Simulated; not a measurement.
# MoS2: how the settings move a single-point run

How sensitive is a single-point run of MoS2 to its settings? A reference run comes first, then three runs with altered input. The cell is built on a prototype (CdI2 type) and needn't be the phase found in nature.

Program: an electronic-structure code. Level of theory: reference: DFT, HSE06, plane waves, PAW. These are calculated values, not measurements.

8 further runs of the same task are left out: 1 for a known fault of the program, 7 that didn't finish.

## 1. The starting structure

Symmetry: P-3m1, No. 164, trigonal system. The conventional cell has a = 3.220 Å, b = 3.220 Å, c = 5.945 Å, α = 90.00°, β = 90.00°, γ = 120.00°. Around Mo (site symmetry -3m) lie 6 S at 2.42 Å. S (site symmetry 3m) is surrounded by 3 Mo at 2.42 Å.

As a file:

```
CELL_PARAMETERS angstrom
3.22024 0.00000 0.00000
-1.61012 2.78881 0.00000
0.00000 0.00000 5.94503
ATOMIC_POSITIONS crystal
Mo 0.00000 0.00000 0.00000
S 0.33333 0.66667 0.26003
S 0.66667 0.33333 0.73997
```

## 2. Reference

File input.yaml:

```yaml
crystal:
  lattice:
    - [3.2202374436, 0.0, 0.0]
    - [-1.6101187218, 2.7888074324, 0.0]
    - [0.0, 0.0, 5.9450268531]
  atoms:
    - { symbol: Mo, position: [0.0, 0.0, 0.0] }
    - { symbol: S, position: [0.3333333333, 0.6666666667, 0.2600310815] }
    - { symbol: S, position: [0.6666666667, 0.3333333333, 0.7399689185] }
kpoints:
  mp_grid: { grid: [6, 6, 2] }
hamiltonian:
  xc: hse06
scf:
  occupations: { method: fermi_dirac, width: 0.02 }
  n_extra_bands: 4
output:
  forces: true
  stress: true
  eigenvalues: true
```

Command:

```bash
> dft run input.yaml --threads 4 --pin off --max-ram 3686MiB --backend cpu --events-out ev --progress --plain --runs-dir out
```

Output (excerpt; [...] marks lines left out):

```text
Warning: output.stress: scf.convergence.dr2_threshold = 1e-7 eV (the SCF's general default) is looser than the 3e-10 eV advised for a printed stress (1e-10 eV for each atom of the cell: 3). What an SCF threshold leaves in a stress goes as its square root, and in the free energy as the [...]
Warning: output.stress: scf.exx.energy_threshold = 1e-6 eV is looser than the 3e-8 eV advised for a stress under a hybrid functional (1e-8 eV for each atom of the cell: 3). Every SCF of the exchange loop can meet its threshold on dr2 while the loop round them stops early: no threshold on [...]
Warning: RAYON_NUM_THREADS=4 ignored (pool sized by the plan → 4); use --threads N
scf.n_extra_bands = 4 over 13 filled bands (N_el = 26.0): the run solves 17 bands
[...]
Pseudopotentials: kind: paw
Pseudopotential: Mo, paw, valence charge 14, recommended cutoff 420 eV (normal), Mo.paw
Pseudopotential: S, paw, valence charge 6, recommended cutoff 420 eV (normal), S.paw
Functional definition: HSE06
[...]
Crystal: 3 atoms, lattice volume = 53.390 Å³
Basis set: ecut = 420 eV, 1063 PW (Γ), exchange–correlation on 48×48×80 points (8 copies of the dense FFT grid, shifted against one another)
Bands: 17, of which v1, the nominal top of the filled ones, is band 13 counted from 1 (12 counted from 0)
Symmetry: 12 space group operations
Space group: P-3m1 (ITA 164), of the structure as read, at distance tolerance 3.8e-5 Å
k-points: 14 of 72
[...]
SCF iter   1: F=—  HF=-6761.965258 eV  |F-HF|=—  |Δ(HF+E_count)|=         —  Δρ=6.32e-3  dr2=2.90e-2  ethr=1.77e-3  ⟨swp⟩=5.2  Hψ=964  notcnv=0
[...]
Frozen-core exchange: fock
[...]
SCF 2 stopped early in 7 iterations: F = -6764.752181 eV  dr2 = 1.36e-6
[...]
hybrid outer 1: dexx = +1.146e-2 eV, tail = 1.32e-5 eV
[...]
Frozen-core exchange: fock
[...]
SCF iter   6: F=-6764.752179 eV  HF=-6764.752179 eV  |F-HF|=7.25e-10  |Δ(HF+E_count)|=   2.10e-9  Δρ=8.33e-7  dr2=8.23e-10  ethr=4.28e-11  ⟨swp⟩=2.0  Hψ=431  notcnv=0
[...]
hybrid outer 2: dexx = +3.550e-7 eV, tail = 8.23e-9 eV, Δε = 1.04e-3 eV (about 3.10e-5 eV left of the loop's levels), ΔF = 5.04e-3 eV/Å (tail 5.47e-4)
hybrid SCF converged: 2 outer / 13 inner (+8 warm-up), last move |dexx| = 3.55e-7 eV, tail = 8.23e-9 eV
Stability not checked: this state was not tested for a lower state beside it, because the functional holds exact exchange (a hybrid, or Hartree-Fock), whose exchange loop this test does not read (fock_operator; see scf.lower_state_search)
Free energy (F): -6764.752179 eV
Frozen-core exchange: fock
[...]
E sigma→0 (E₀):  -6764.751887 eV
Entropy (-TS):   -0.000585 eV (-0.195 meV/atom)
Fermi energy:    11.100873 eV
[...]
--- Forces (eV/Å), atoms counted from 1 ---
  atom   1  Mo     0.00000000     0.00000000     0.00000000
  atom   2  S      0.00000000     0.00000000    -0.34824111
  atom   3  S      0.00000000    -0.00000000     0.34824111
[...]
--- Stress (GPa, compression-positive) ---
       -3.338140      -0.000000       0.000000
        0.000000      -3.338140      -0.000000
        0.000000      -0.000000      -0.225163
  P = ⅓ Tr σ = -2.3005 GPa (-23.005 kbar)
--- Band table (eV; the first three rows and the last of 14) ---
  k-point 0: bands = ["-55.0622", "-27.6614", "-27.6132", "-27.6132", "-5.8405", "-3.9554", "3.0057", "6.3000", "6.3000", "9.1918", "9.6261", "9.8814", "9.8814", "10.5945", "10.5945", "14.7103", "14.7103"]
[...]
```

Wall time 9.3 s (4 threads of an x86-64 CPU, shared host); peak memory 0.86 GiB.

## 3. Changed: ecutfock_ratio 2

Edit input.yaml of step 2 so:

```diff
@@ -16,2 +16,3 @@
   n_extra_bands: 4
+  exx: { ecutfock_ratio: 2 }
 output:
```

Command:

```bash
> dft run input.yaml --threads 4 --pin off --max-ram 3686MiB --backend cpu --events-out ev --progress --plain --runs-dir out
```

Output (excerpt; [...] marks lines left out):

```text
Warning: output.stress: scf.convergence.dr2_threshold = 1e-7 eV (the SCF's general default) is looser than the 3e-10 eV advised for a printed stress (1e-10 eV for each atom of the cell: 3). What an SCF threshold leaves in a stress goes as its square root, and in the free energy as the [...]
Warning: output.stress: scf.exx.energy_threshold = 1e-6 eV is looser than the 3e-8 eV advised for a stress under a hybrid functional (1e-8 eV for each atom of the cell: 3). Every SCF of the exchange loop can meet its threshold on dr2 while the loop round them stops early: no threshold on [...]
settings of this run that can trade accuracy for cost: scf.exx.ecutfock_ratio: 1 (norm-conserving) | under the files' recommended ratio and basis.ecutrho_ratio (paw). Do not mix this run's numbers with those of runs without the same settings; the input reference describes each key
Warning: RAYON_NUM_THREADS=4 ignored (pool sized by the plan → 4); use --threads N
scf.n_extra_bands = 4 over 13 filled bands (N_el = 26.0): the run solves 17 bands
[...]
[... 2 set-up lines as earlier in the session ...]
[...]
Stability not checked: this state was not tested for a lower state beside it, because the functional holds exact exchange (a hybrid, or Hartree-Fock), whose exchange loop this test does not read (fock_operator; see scf.lower_state_search)
Free energy (F): -6764.752193 eV
Frozen-core exchange: fock
[...]
E sigma→0 (E₀):  -6764.751900 eV
Entropy (-TS):   -0.000585 eV (-0.195 meV/atom)
Fermi energy:    11.100871 eV
[...]
--- Forces (eV/Å), atoms counted from 1 ---
  atom   1  Mo     0.00000000     0.00000000     0.00000000
  atom   2  S      0.00000000     0.00000000    -0.34824245
  atom   3  S      0.00000000    -0.00000000     0.34824245
[...]
--- Stress (GPa, compression-positive) ---
       -3.338152      -0.000000       0.000000
        0.000000      -3.338152      -0.000000
        0.000000      -0.000000      -0.225249
  P = ⅓ Tr σ = -2.3005 GPa (-23.005 kbar)
--- Band table (eV; the first three rows and the last of 14) ---
  k-point 0: bands = ["-55.0621", "-27.6614", "-27.6132", "-27.6132", "-5.8405", "-3.9554", "3.0057", "6.3000", "6.3000", "9.1918", "9.6261", "9.8814", "9.8814", "10.5945", "10.5945", "14.7103", "14.7103"]
[...]
settings of this run that can trade accuracy for cost: scf.exx.ecutfock_ratio: 1 (norm-conserving) | under the files' recommended ratio and basis.ecutrho_ratio (paw). Do not mix this run's numbers with those of runs without the same settings; the input reference describes each key
```

Run time: 9.2 s. Hardware: 4 threads of an x86-64 CPU, shared host; peak memory 0.81 GiB.

The run with the changed ecutfock ratio converges; its total energy is not set against the reference here.

## 4. Changed: exchange pbe, correlation pbe, coeff 0.4, omega 0.5

Edit input.yaml of step 2 so:

```diff
@@ -12,3 +12,3 @@
 hamiltonian:
-  xc: hse06
+  xc: { exchange: pbe, correlation: pbe, exx: { coeff: 0.4, omega: 0.5 } }
 scf:
```

Command:

```bash
> dft run input.yaml --threads 4 --pin off --max-ram 3686MiB --backend cpu --events-out ev --progress --plain --runs-dir out
```

Output (excerpt; [...] marks lines left out):

```text
Warning: output.stress: scf.convergence.dr2_threshold = 1e-7 eV (the SCF's general default) is looser than the 3e-10 eV advised for a printed stress (1e-10 eV for each atom of the cell: 3). What an SCF threshold leaves in a stress goes as its square root, and in the free energy as the [...]
Warning: output.stress: scf.exx.energy_threshold = 1e-6 eV is looser than the 3e-8 eV advised for a stress under a hybrid functional (1e-8 eV for each atom of the cell: 3). Every SCF of the exchange loop can meet its threshold on dr2 while the loop round them stops early: no threshold on [...]
Warning: RAYON_NUM_THREADS=4 ignored (pool sized by the plan → 4); use --threads N
scf.n_extra_bands = 4 over 13 filled bands (N_el = 26.0): the run solves 17 bands
[...]
[... 3 set-up lines as earlier in the session ...]
Functional definition: unnamed
[...]
Crystal: 3 atoms, lattice volume = 53.390 Å³
Basis set: ecut = 420 eV, 1063 PW (Γ), exchange–correlation on 48×48×80 points (8 copies of the dense FFT grid, shifted against one another)
[...]
hybrid outer 2: dexx = +8.845e-7 eV, tail = 3.54e-8 eV, Δε = 1.56e-3 eV (about 5.66e-5 eV left of the loop's levels), ΔF = 2.16e-3 eV/Å (tail 8.86e-4)
hybrid SCF converged: 2 outer / 15 inner (+9 warm-up), last move |dexx| = 8.85e-7 eV, tail = 3.54e-8 eV
Stability not checked: this state was not tested for a lower state beside it, because the functional holds exact exchange (a hybrid, or Hartree-Fock), whose exchange loop this test does not read (fock_operator; see scf.lower_state_search)
Free energy (F): -6766.632002 eV
Frozen-core exchange: fock
[...]
E sigma→0 (E₀):  -6766.631168 eV
Entropy (-TS):   -0.001667 eV (-0.556 meV/atom)
Fermi energy:    11.067235 eV
[...]
--- Forces (eV/Å), atoms counted from 1 ---
  atom   1  Mo     0.00000000     0.00000000     0.00000000
  atom   2  S      0.00000000     0.00000000    -0.44304560
  atom   3  S     -0.00000000    -0.00000000     0.44304560
[...]
--- Stress (GPa, compression-positive) ---
       -3.569260       0.000000       0.000000
       -0.000000      -3.569260      -0.000000
        0.000000      -0.000000      -1.466715
  P = ⅓ Tr σ = -2.8684 GPa (-28.684 kbar)
--- Band table (eV; the first three rows and the last of 14) ---
  k-point 0: bands = ["-56.5672", "-28.4253", "-28.3255", "-28.3255", "-5.9992", "-4.0982", "3.1753", "6.4541", "6.4541", "9.2694", "9.7215", "9.9377", "9.9377", "10.5988", "10.5988", "14.6051", "14.6051"]
[...]
```

Wall time 9.2 s (4 threads of an x86-64 CPU, shared host); peak memory 0.87 GiB.

Total energies don't compare across a change of functional; the pressure goes from -2.3 to -2.9 GPa and the largest force goes from 0.35 to 0.44 eV/Å. At this fixed cell a lower pressure means that this functional prefers a smaller volume than the reference.

## 5. Changed: exchange pbe, correlation pbe, coeff 0.15, omega 0.2078

Edit input.yaml of step 2 so:

```diff
@@ -12,3 +12,6 @@
 hamiltonian:
-  xc: hse06
+  xc:
+    exchange: pbe
+    correlation: pbe
+    exx: { coeff: 0.15, omega: 0.2078 }
 scf:
```

Command:

```bash
> dft run input.yaml --threads 4 --pin off --max-ram 3686MiB --backend cpu --events-out ev --progress --plain --runs-dir out
```

Output (excerpt; [...] marks lines left out):

```text
Warning: output.stress: scf.convergence.dr2_threshold = 1e-7 eV (the SCF's general default) is looser than the 3e-10 eV advised for a printed stress (1e-10 eV for each atom of the cell: 3). What an SCF threshold leaves in a stress goes as its square root, and in the free energy as the [...]
Warning: output.stress: scf.exx.energy_threshold = 1e-6 eV is looser than the 3e-8 eV advised for a stress under a hybrid functional (1e-8 eV for each atom of the cell: 3). Every SCF of the exchange loop can meet its threshold on dr2 while the loop round them stops early: no threshold on [...]
Warning: RAYON_NUM_THREADS=4 ignored (pool sized by the plan → 4); use --threads N
scf.n_extra_bands = 4 over 13 filled bands (N_el = 26.0): the run solves 17 bands
[...]
[... 4 set-up lines as earlier in the session ...]
[...]
Crystal: 3 atoms, lattice volume = 53.390 Å³
Basis set: ecut = 420 eV, 1063 PW (Γ), exchange–correlation on 48×48×80 points (8 copies of the dense FFT grid, shifted against one another)
[...]
hybrid outer 2: dexx = +2.017e-8 eV, tail = 4.25e-10 eV, Δε = 3.61e-4 eV (about 5.69e-6 eV left of the loop's levels), ΔF = 1.26e-4 eV/Å (tail 9.30e-5)
hybrid SCF converged: 2 outer / 11 inner (+8 warm-up), last move |dexx| = 2.02e-8 eV, tail = 4.25e-10 eV
Stability not checked: this state was not tested for a lower state beside it, because the functional holds exact exchange (a hybrid, or Hartree-Fock), whose exchange loop this test does not read (fock_operator; see scf.lower_state_search)
Free energy (F): -6763.618789 eV
Frozen-core exchange: fock
[...]
E sigma→0 (E₀):  -6763.617989 eV
Entropy (-TS):   -0.001601 eV (-0.534 meV/atom)
Fermi energy:    11.127983 eV
[...]
--- Forces (eV/Å), atoms counted from 1 ---
  atom   1  Mo    -0.00000000     0.00000000     0.00000000
  atom   2  S      0.00000000     0.00000000    -0.17292087
  atom   3  S     -0.00000000     0.00000000     0.17292087
[...]
--- Stress (GPa, compression-positive) ---
       -1.372257       0.000000       0.000000
       -0.000000      -1.372257      -0.000000
        0.000000      -0.000000       1.089132
  P = ⅓ Tr σ = -0.5518 GPa (-5.518 kbar)
--- Band table (eV; the first three rows and the last of 14) ---
  k-point 0: bands = ["-53.3039", "-26.4812", "-26.4301", "-26.4301", "-5.0387", "-3.2321", "3.4863", "6.6185", "6.6185", "9.4374", "9.7923", "9.9943", "9.9943", "10.7047", "10.7047", "14.5100", "14.5100"]
[...]
```

Wall time 8 s (4 threads of an x86-64 CPU, shared host); peak memory 0.86 GiB.

A change of functional puts the total energy on another scale; the pressure goes from -2.3 to -0.6 GPa and the largest force goes from 0.35 to 0.17 eV/Å. At this fixed cell a higher pressure means that this functional prefers a larger volume than the reference.

## 6. All runs together

```csv
run,ending,energy change,pressure (GPa),gap (eV),force (eV/Å),cycles,time
reference,converged,-,-2.3,0.00,0.35,21,9.3 s
1: ecutfock_ratio 2,converged,-,-2.3,0.00,0.35,21,9.2 s
"2: exchange pbe, correlation pbe, coeff 0.4, omega 0.5",converged,not comparable,-2.9,0.00,0.44,24,9.2 s
"3: exchange pbe, correlation pbe, coeff 0.15, omega 0.2078",converged,not comparable,-0.6,0.00,0.17,19,8 s
```

Residual by cycle in the longest SCF loop of each run; runs are numbered as in the table. The quantity is the density residual dr2, in eV.

```csv
cycle,reference,run 1,run 2,run 3
1,0.029,0.029,0.0307,0.0281
2,0.00184,0.00184,0.00187,0.00184
3,4.3e-4,4.3e-4,4.3e-4,4.4e-4
4,2.0e-5,2.0e-5,2.1e-5,1.9e-5
5,1.0e-6,1.0e-6,8.7e-7,1.2e-6
6,4.1e-8,4.1e-8,4.5e-8,4.6e-8
7,6.2e-9,6.2e-9,7.8e-9,6.5e-9
8,5.8e-10,5.8e-10,9.8e-10,5.6e-10
9,-,-,6.5e-12,-
```

**Reading.** The reference leaves spin out although Mo can carry a moment, so its state need not be the lowest.
